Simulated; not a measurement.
Input deck for the program, then the block of the output on the nuclei.

The cell is an entry of the Crystallography Open Database (COD), relaxed with PBE at fixed cell and then changed (volume scaled by 1.06, ions relaxed).

```yaml
crystal:
  lattice:
    - [3.6757042248, 0.0, 0.0]
    - [-1.8378521124, 3.1832532355, 0.0]
    - [0.0, 0.0, 5.5670860104]
  atoms:
    - { symbol: Sn, position: [0.0, 0.0, 0.0] }
    - { symbol: S, position: [0.6666666667, 0.3333333333, 0.728699389] }
    - { symbol: S, position: [0.3333333333, 0.6666666667, 0.271300611] }
kpoints:
  mp_grid: { grid: [14, 14, 8] }
scf:
  occupations: { method: fermi_dirac, width: 0.02 }
hamiltonian:
  xc: pbe
  pseudopotentials: { kind: paw }
output:
  forces: true
  stress: true
  populations: true
  efg:
    quadrupole_moments_barn: { Sn: -0.132, S: -0.0694 }
    contact_densities: true
relax:
  f_tol: 0.02
  max_steps: 60
```

The quadrupole moment typed for Sn is that of the 23.9 keV Mössbauer state of ¹¹⁹Sn; the ground state has I = 1/2 and no quadrupole moment.

```sh
dft run input.yaml --threads 1 --pin off --max-ram 3072MiB --backend cpu --events-out ev --progress --plain --runs-dir out
```

The run relaxes the ions first, and the block belongs to the relaxed positions.

Of the output, the block on the nuclei alone is shown; the set-up, the SCF iterations, energies, forces and stress are cut. One atom of each set with nearly equal values is shown.

```
--- PAW observables at the nuclei: V_zz in 10²¹ V/m², potentials from the cell's mean, atoms counted from 1 ---
  atom   1  Sn V_zz =    +1.222067   η = 0.0000   by run symmetry: allowed   C_q = -3.9005 MHz
            electrostatic potential = -8170.321866 V   contact ρ = 1236311.541913 e/Å³
  atom   2  S  V_zz =    -4.726198   η = 0.0000   by run symmetry: allowed   C_q = +7.9310 MHz
            electrostatic potential = -1634.843732 V   contact ρ = 19772.084743 e/Å³
```

The relaxation (4 steps) took 18 s of wall time (18 s of CPU time) and 0.56 GiB at its peak, on 1 thread of Intel Xeon 6975P-C (Granite Rapids) (x86_64; 16 cores open to the job, memory cap 3.0 GiB, no GPU), a shared host with a load of 0.6 a core.

Without spin–orbit coupling (the program notes it for Sn) the gradients can shift by some per cent, and by up to a factor of two, as the program warns.
